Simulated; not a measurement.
# CdS: properties at the relaxed cell

Aim: for CdS, relax it again with other functionals.

Program: an electronic-structure code. Level of theory: DFT PBE and PBEsol (the runs whose input is shown use PBEsol), scalar-relativistic, plane waves, PAW. These are calculated values, not measurements.

**What was measured.**

From a printed reference work, monograph, for a bulk crystal of CdS at 300 K: lattice constant a 5.825 Å.

How close the calculation comes is told below.

## Step 1: The starting structure

Symmetry: F-43m, No. 216, cubic system. The conventional cell has a = 5.926 Å, b = 5.926 Å, c = 5.926 Å, α = 90.00°, β = 90.00°, γ = 90.00°. Cd (site symmetry -43m) has 4 S at 2.57 Å as nearest neighbours. Around S (site symmetry -43m) lie 4 Cd at 2.57 Å.

Structure file:

```xyz
2
Lattice="0.0000 2.9632 2.9632 2.9632 0.0000 2.9632 2.9632 2.9632 0.0000" Properties=species:S:1:pos:R:3 pbc="T T T"
Cd    0.0000    0.0000    0.0000
S     1.4816    1.4816    1.4816
```

It is the result of an earlier relaxation at this level (volume 26.02 Å³/atom; gap on the mesh: 1.04 eV).

## Step 2: Relaxing with PBEsol

input.yaml

```yaml
crystal:
  lattice:
    - [0.0, 2.9632110618, 2.9632110618]
    - [2.9632110618, 0.0, 2.9632110618]
    - [2.9632110618, 2.9632110618, 0.0]
  atoms:
    - { symbol: Cd, position: [0.0, 0.0, 0.0] }
    - { symbol: S, position: [0.25, 0.25, 0.25] }
basis:
  ecutwfc: 420
kpoints:
  mp_grid: { grid: [8, 8, 8] }
hamiltonian:
  xc: pbesol
scf:
  occupations: { method: gaussian, width: 0.02 }
output:
  forces: true
  stress: true
  eigenvalues: true
relax:
  adjacent_minimum: "off"
  f_tol: 0.005
  max_steps: 50
  cell: { stress_tol: 0.05 }
```

The run is started by

```sh
dft run input.yaml --threads 1 --pin off --max-ram 2560MiB --backend cpu --events-out ev --progress --plain --runs-dir out
```

Standard output:

```text
Warning: RAYON_NUM_THREADS=1 ignored (pool sized by the plan → 1); use --threads N
Engine: dft, aarch64-unknown-linux-gnu
Pseudopotentials: kind: paw
Pseudopotential: Cd, paw, valence charge 20, recommended cutoff 420 eV (normal), Cd.paw
Pseudopotential: S, paw, valence charge 6, recommended cutoff 420 eV (normal), S.paw
Functional definition: PBEsol
  exchange = pbesol_x
  correlation = pbesol_c
Crystal: 2 atoms, lattice volume = 52.038 Å³
Basis set: ecut = 420 eV, 965 PW (Γ), exchange–correlation on 60×60×60 points (8 copies of the dense FFT grid, shifted against one another)
Bands: 17, of which v1, the nominal top of the filled ones, is band 13 counted from 1 (12 counted from 0)
Symmetry: 24 space group operations
Space group: F-43m (ITA 216), of the structure as read, at distance tolerance 3.7e-5 Å
k-points: 29 of 512 (time reversal used)
Non-local potential: Cd, projectors of the file, l = 0: 3, l = 1: 2, l = 2: 2, l = 3: 1
Non-local potential: S, projectors of the file, l = 0: 2, l = 1: 2, l = 2: 2
PAW form: soft (Blöchl's): semilocal exchange-correlation on the pseudo side does not see the compensation charge
PAW frozen core: Cd, regenerated for the run's functional, and the local potential with it (the file was generated under x = pbe(κ = 0.804, μ = 0.2195149727645171), c = pbe(β = 0.06672455060314922))
PAW frozen core: S, regenerated for the run's functional, and the local potential with it (the file was generated under x = pbe(κ = 0.804, μ = 0.2195149727645171), c = pbe(β = 0.06672455060314922))
PAW one-centre angular grid: Cd, 590 points (default); XC on 64 Gauss nodes
PAW one-centre angular grid: S, 110 points (default); XC on 64 Gauss nodes
Initial density: superposition of atomic densities (neutral atoms: chi_scale 0, normalization atom), corrected by the library's trained network
Initial wavefunctions: pseudopotential atomic-orbital guess
Functional: x = pbesol(κ = 0.804, μ = 0.12345679012345678), c = pbesol(β = 0.046)
SCF iter   1: F=—  HF=-9070.204303 eV  |F-HF|=—  |Δ(HF+E_count)|=         —  Δρ=5.28e-3  dr2=2.04e-2  ethr=1.77e-3  ⟨swp⟩=5.9  Hψ=2508  notcnv=0
preconditioner: auto → none  [insulator: Δε(μ)=0.832 eV  Ē_g=12.026 eV  σ=0.020 eV  W_gap=1.00  n_scr=14 (ndim 8)  ℏωp=21.8 eV  f_vac=0.140  D(μ)=0.00/eV (n_scr^D=0)  ε∞_Penn≈4.3]
SCF iter   2: F=—  HF=-9070.198532 eV  |F-HF|=—  |Δ(HF+E_count)|=   5.77e-3  Δρ=1.14e-3  dr2=4.80e-4  ethr=7.85e-5  ⟨swp⟩=2.6  Hψ=1105  notcnv=0
SCF iter   3: F=—  HF=-9070.198449 eV  |F-HF|=—  |Δ(HF+E_count)|=   8.24e-5  Δρ=5.06e-4  dr2=7.31e-5  ethr=1.85e-6  ⟨swp⟩=2.0  Hψ=754  notcnv=0
SCF iter   4: F=—  HF=-9070.198431 eV  |F-HF|=—  |Δ(HF+E_count)|=   1.81e-5  Δρ=2.28e-4  dr2=2.13e-5  ethr=2.81e-7  ⟨swp⟩=2.0  Hψ=724  notcnv=0
SCF iter   5: F=—  HF=-9070.198429 eV  |F-HF|=—  |Δ(HF+E_count)|=   1.79e-6  Δρ=1.84e-5  dr2=1.23e-7  ethr=8.19e-8  ⟨swp⟩=2.1  Hψ=718  notcnv=0
SCF iter   6: F=-9070.198430 eV  HF=-9070.198430 eV  |F-HF|=8.16e-9  |Δ(HF+E_count)|=   1.76e-7  Δρ=4.84e-6  dr2=7.17e-9  ethr=3.85e-10  ⟨swp⟩=5.0  Hψ=2142  notcnv=0
SCF 1 converged in 6 iterations: F = -9070.198430 eV  dr2 = 7.17e-9
relax step   1: F+E_penalty+E_count = -9070.19842953 eV  Δ(F+E_penalty+E_count) = +0.000e0 eV  max|allowed force component| = 1.480e-16 eV/Å  Δτ_max = 0.0000 Å  P = -2.841 GPa  Ω = 52.038 Å³  (6 SCF iters, dr2 threshold 1.00e-7 eV, accepted)
Crystal: 2 atoms, lattice volume = 49.309 Å³
Basis set: ecut = 420 eV, 941 PW (Γ), exchange–correlation on 60×60×60 points (8 copies of the dense FFT grid, shifted against one another)
Initial density: handed on by an earlier stage of this run
Initial wavefunctions: those handed on with the density
iter 1 solved again at ethr=4.94e-6 eV; its pass at ethr=3.10e-3 eV (dr2=1.28e-3 eV) is discarded
SCF iter   1: F=—  HF=-9070.223705 eV  |F-HF|=—  |Δ(HF+E_count)|=         —  Δρ=1.51e-3  dr2=1.38e-3  ethr=4.94e-6  ⟨swp⟩=1.1  Hψ=3070  notcnv=0
preconditioner: auto → none  [insulator: Δε(μ)=1.025 eV  Ē_g=12.285 eV  σ=0.020 eV  W_gap=1.00  n_scr=14 (ndim 8)  ℏωp=22.4 eV  f_vac=0.116  D(μ)=0.00/eV (n_scr^D=0)  ε∞_Penn≈4.3]
SCF iter   2: F=—  HF=-9070.223414 eV  |F-HF|=—  |Δ(HF+E_count)|=   2.91e-4  Δρ=5.30e-4  dr2=1.61e-4  ethr=4.94e-6  ⟨swp⟩=2.0  Hψ=843  notcnv=0
SCF iter   3: F=—  HF=-9070.223394 eV  |F-HF|=—  |Δ(HF+E_count)|=   2.01e-5  Δρ=3.01e-4  dr2=3.62e-5  ethr=6.20e-7  ⟨swp⟩=2.1  Hψ=666  notcnv=0
SCF iter   4: F=—  HF=-9070.223396 eV  |F-HF|=—  |Δ(HF+E_count)|=   1.84e-6  Δρ=6.46e-5  dr2=1.50e-6  ethr=1.39e-7  ⟨swp⟩=2.0  Hψ=728  notcnv=0
SCF iter   5: F=-9070.223396 eV  HF=-9070.223396 eV  |F-HF|=1.02e-7  |Δ(HF+E_count)|=   1.36e-7  Δρ=1.83e-5  dr2=1.10e-7  ethr=7.69e-10  ⟨swp⟩=5.0  Hψ=2131  notcnv=0
SCF 2 converged in 5 iterations: F = -9070.223396 eV  dr2 = 1.10e-7
relax step   2: F+E_penalty+E_count = -9070.22339614 eV  Δ(F+E_penalty+E_count) = -2.497e-2 eV  max|allowed force component| = 2.776e-17 eV/Å  Δτ_max = 0.0000 Å  P = +0.105 GPa  Ω = 49.309 Å³  energy of the carried Pulay correction = +3.734e-4 eV  (5 SCF iters, dr2 threshold 2.00e-7 eV, accepted)
Crystal: 2 atoms, lattice volume = 49.402 Å³
iter 1 solved again at ethr=1.35e-8 eV; its pass at ethr=3.10e-3 eV (dr2=3.51e-6 eV) is discarded
SCF iter   1: F=—  HF=-9070.223415 eV  |F-HF|=—  |Δ(HF+E_count)|=         —  Δρ=6.14e-5  dr2=2.04e-6  ethr=1.35e-8  ⟨swp⟩=2.0  Hψ=2882  notcnv=0
preconditioner: auto → none  [insulator: Δε(μ)=1.011 eV  Ē_g=12.281 eV  σ=0.020 eV  W_gap=1.00  n_scr=14 (ndim 8)  ℏωp=22.4 eV  f_vac=0.121  D(μ)=0.00/eV (n_scr^D=0)  ε∞_Penn≈4.3]
SCF iter   2: F=—  HF=-9070.223410 eV  |F-HF|=—  |Δ(HF+E_count)|=   4.77e-6  Δρ=1.96e-5  dr2=2.34e-7  ethr=7.84e-9  ⟨swp⟩=2.2  Hψ=748  notcnv=0
SCF iter   3: F=—  HF=-9070.223410 eV  |F-HF|=—  |Δ(HF+E_count)|=   7.45e-8  Δρ=1.10e-5  dr2=4.26e-8  ethr=1.06e-10  ⟨swp⟩=4.6  Hψ=1688  notcnv=0
SCF iter   4: F=-9070.223410 eV  HF=-9070.223410 eV  |F-HF|=8.06e-10  |Δ(HF+E_count)|=   1.37e-8  Δρ=1.35e-6  dr2=6.99e-10  ethr=1.06e-10  ⟨swp⟩=4.1  Hψ=1668  notcnv=0
SCF 3 converged in 4 iterations: F = -9070.223410 eV  dr2 = 6.99e-10
relax step   3: F+E_penalty+E_count = -9070.22341022 eV  Δ(F+E_penalty+E_count) = -1.409e-5 eV  max|allowed force component| = 2.776e-17 eV/Å  Δτ_max = 0.0000 Å  P = -0.011 GPa  Ω = 49.402 Å³  energy of the carried Pulay correction = +3.604e-4 eV  (4 SCF iters, dr2 threshold 2.76e-8 eV, accepted)
Initial wavefunctions: pseudopotential atomic-orbital guess (no wavefunctions were taken with the density)
iter 1 solved again at ethr=1.22e-7 eV; its pass at ethr=3.10e-3 eV (dr2=3.18e-5 eV) is discarded
SCF iter   1: F=—  HF=-9070.223010 eV  |F-HF|=—  |Δ(HF+E_count)|=         —  Δρ=8.74e-5  dr2=6.26e-7  ethr=1.22e-7  ⟨swp⟩=3.0  Hψ=3782  notcnv=0
preconditioner: auto → none  [insulator: Δε(μ)=1.012 eV  Ē_g=12.281 eV  σ=0.020 eV  W_gap=1.00  n_scr=14 (ndim 8)  ℏωp=22.4 eV  f_vac=0.121  D(μ)=0.00/eV (n_scr^D=0)  ε∞_Penn≈4.3]
SCF iter   2: F=—  HF=-9070.223026 eV  |F-HF|=—  |Δ(HF+E_count)|=   1.64e-5  Δρ=3.84e-5  dr2=1.73e-7  ethr=2.41e-9  ⟨swp⟩=2.0  Hψ=783  notcnv=0
SCF iter   3: F=—  HF=-9070.223026 eV  |F-HF|=—  |Δ(HF+E_count)|=   9.50e-8  Δρ=1.45e-5  dr2=4.88e-8  ethr=6.65e-10  ⟨swp⟩=2.0  Hψ=715  notcnv=0
SCF iter   4: F=—  HF=-9070.223026 eV  |F-HF|=—  |Δ(HF+E_count)|=   8.17e-9  Δρ=2.23e-6  dr2=1.17e-9  ethr=1.88e-10  ⟨swp⟩=2.0  Hψ=841  notcnv=0
SCF iter   5: F=—  HF=-9070.223026 eV  |F-HF|=—  |Δ(HF+E_count)|=  2.27e-10  Δρ=8.35e-7  dr2=8.61e-11  ethr=4.51e-12  ⟨swp⟩=2.0  Hψ=652  notcnv=0
SCF iter   6: F=-9070.223026 eV  HF=-9070.223026 eV  |F-HF|=0.00e0  |Δ(HF+E_count)|=  1.16e-10  Δρ=9.67e-8  dr2=1.31e-12  ethr=1.00e-12  ⟨swp⟩=5.0  Hψ=2002  notcnv=0
SCF 4 converged in 6 iterations: F = -9070.223026 eV  dr2 = 1.31e-12
relax step   4: F+E_penalty+E_count = -9070.22302621 eV  Δ(F+E_penalty+E_count) = +3.840e-4 eV  max|allowed force component| = 3.238e-17 eV/Å  Δτ_max = 0.0000 Å  P = -0.008 GPa  Ω = 49.402 Å³  stress off target by 8.45e-3 GPa  SCF on the basis re-selected at this cell (its energy is not comparable with the rows above)  (6 SCF iters)
basis re-selected at this cell: Δ(F+E_penalty+E_count) = +3.840e-4 eV, ΔP = +0.002 GPa vs the last step (what re-selecting the basis moved, of the pressure what is left beyond the Pulay correction that the steps carried, after the strain that the cell walked since its last selection, with what the two solves' SCF thresholds leave and, on support functions, any second-order correction that the steps lacked; it is no measure of the basis error at this ecutwfc). This SCF's stress stands 8.45e-3 GPa from its target on what of the cell is left free (relax.cell.stress_tol is 5.00e-2 GPa) and its largest allowed force component is 3.24e-17 eV/Å (relax.f_tol is 5.00e-3 eV/Å): within both
SCF converged after 6 iterations
Free energy (F): -9070.223026 eV
Harris-Foulkes:  -9070.223026 eV  (|F-HF|=0.00e0)
Internal energy: -9070.223026 eV  (E = F + TS)
E sigma→0 (E₀):  -9070.223026 eV
Fermi energy:    7.371417 eV
--- Per-component energies (eV) ---
  E_band       = -507.701544
  E_kinetic    = 611.335359
  E_local      = -4006.373796  (includes V_loc(G=0)·N_el)
  E_nonlocal   = 65.412561
  E_hartree    = 1837.354766
  E_xc         = -271.271847
  E_vxc        = -308.004671  (∫ρ·V_xc dr)
  E_paw        = -4598.207050  (= ΣΔE_a)
  E_vpaw       = -544.780505  (= ΣTr[D̂ρ^β])
  E_aug_tail   = 0.000015  (compensation charges beyond the density's cutoff)
  E_ewald      = -2708.876943
  E_core_change = 0.403909  (= ΣΔE_core)
  E_smearing   = -0.000000  (= −TS)
  E_closure    = -0.000000  (closes the sum)
  Σ components = -9070.223026   (vs F -9070.223026, Δ=0.00e0)
--- Forces (eV/Å), atoms counted from 1 ---
  atom   1  Cd     0.00000000     0.00000000    -0.00000000
  atom   2  S     -0.00000000    -0.00000000     0.00000000
  max |Σ_I F_I| component: 4.63e-17 eV/Å
--- Stress (GPa, compression-positive) ---
       -0.008449      -0.000000       0.000000
       -0.000000      -0.008449      -0.000000
       -0.000000       0.000000      -0.008449
  P = ⅓ Tr σ = -0.0084 GPa (-0.084 kbar)
--- Band table (eV; the first three rows and the last of 29) ---
  k-point 0: bands = ["-94.3384", "-55.4407", "-55.4407", "-55.4407", "-5.5405", "-0.8752", "-0.8752", "-0.8752", "-0.3810", "-0.3810", "6.8654", "6.8654", "6.8654", "7.8770", "13.2840", "13.2840", "13.2840"]
  k-point 1: bands = ["-94.3384", "-55.4408", "-55.4407", "-55.4407", "-5.4758", "-0.8522", "-0.8522", "-0.8227", "-0.3822", "-0.3822", "5.8043", "6.7402", "6.7402", "8.7438", "13.0135", "13.4851", "13.4851"]
  k-point 2: bands = ["-94.3384", "-55.4410", "-55.4407", "-55.4407", "-5.3186", "-0.8022", "-0.8022", "-0.6306", "-0.3770", "-0.3770", "4.3168", "6.4589", "6.4589", "9.5361", "13.0123", "13.7937", "13.7937"]
  k-point 28: bands = ["-94.3384", "-55.4412", "-55.4411", "-55.4409", "-4.9607", "-0.6401", "-0.6165", "-0.4229", "-0.3750", "0.2616", "2.8863", "4.5326", "4.6245", "12.1589", "12.2462", "13.9667", "14.7274"]
--- Relaxed structure (3 steps of the walk, 3 accepted, 1 SCFs on fresh bases) ---
  F+E_penalty+E_count = -9070.22302621 eV   max|allowed force component| = 3.238e-17 eV/Å   (the final SCF, on the basis selected at the relaxed cell)
  cell:  # Å, volume = 49.4016 Å³
    - [-5.732293537007538e-34, 2.912305772621615, 2.912305772621615]
    - [2.912305772621615, 2.420301715625406e-33, 2.912305772621615]
    - [2.912305772621615, 2.912305772621615, 4.496665819030359e-33]
  atoms:
    - { symbol: Cd, position: [-5.07771042181025e-34, 9.613798398627408e-35, 8.78782417001294e-34] }
    - { symbol: S, position: [0.25, 0.25, 0.25] }
```

Run time: 8.5 s. Hardware: 1 thread of Arm Neoverse V2, shared host; peak memory 0.32 GiB.

The steps of the relaxation:

| step | energy from step 1 (eV/cell) | largest force component (eV/Å) | pressure (GPa) | volume (Å³) |
| --- | --- | --- | --- | --- |
| 1 | 0.0000 | 0.0000 | -2.84 | 52.04 |
| 2 | -0.0250 | 0.0000 | 0.10 | 49.31 |
| 3 | -0.0250 | 0.0000 | -0.01 | 49.40 |
| 4 | -0.0246 | 0.0000 | -0.01 | 49.40 |

Step 1 is the start. Step 4 repeats the geometry before it on a plane-wave basis chosen anew for that cell, so its energy need not be comparable with the rows above.

Lengths and angles in the start's conventional setting:

|  | before | after | change |
| --- | --- | --- | --- |
| a (Å) | 5.926 | 5.825 | -1.7 % |
| b (Å) | 5.926 | 5.825 | -1.7 % |
| c (Å) | 5.926 | 5.825 | -1.7 % |
| volume (Å³/atom) | 26.02 | 24.70 | -5.1 % |
| shortest distance (Å) | 2.566 | 2.522 | -1.7 % |
| space group (0.01 Å) | F-43m | F-43m | same |

The run keeps the 24 symmetry operations of the start, so it could not have lowered the symmetry.

[end of part 1 of 2]
